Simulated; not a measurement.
LaH$_{2}$, a known structure type with other elements, at an estimated volume

```
CELL_PARAMETERS angstrom
0.00000 2.69368 2.69368
2.69368 0.00000 2.69368
2.69368 2.69368 0.00000
ATOMIC_POSITIONS crystal
La 0.00000 0.00000 0.00000
H 0.25000 0.25000 0.25000
H 0.75000 0.75000 0.75000
```

Level: PBE, no spin polarisation; 420 eV; 11×11×11 Γ-centred mesh; fermi-dirac occupations (width 0.1 eV); the program, fixed geometry.

Task: Which element gives electrons and which takes them?

Result: Bader charges in e: La +1.43, H -0.71. In the mean La gives up most and H takes most.

Task: Is it stable against the elements?

Result: -0.56 eV an atom against the elements' usual phases (free molecules for gases, crystals otherwise, with no correction for O₂ or N₂), so it is bound against them; other compounds may still compete. Relaxing would lower it.

Task: What does the stress say?

Result: The pressure is 12.1 GPa (compression positive), so with the atoms held at these fractions the cell would first expand.

Task: Are the atoms at rest?

Result: The forces vanish by the symmetry of the sites.

Task: What happens at the Fermi level?

Result: It is a metal, with about 0.89 states/eV a cell as the mean within 0.25 eV of the Fermi level, mostly La d (82 %).

Origin: a known structure type with other elements, at an estimated volume, so it need not be a known compound. Caveats: f levels without a U or exact exchange are poorly placed.

Cost: the run behind this (3 atoms in its input, 3 SCF iterations) needed 10 s (wall time) on one thread (processor not recorded). The program was a development build.
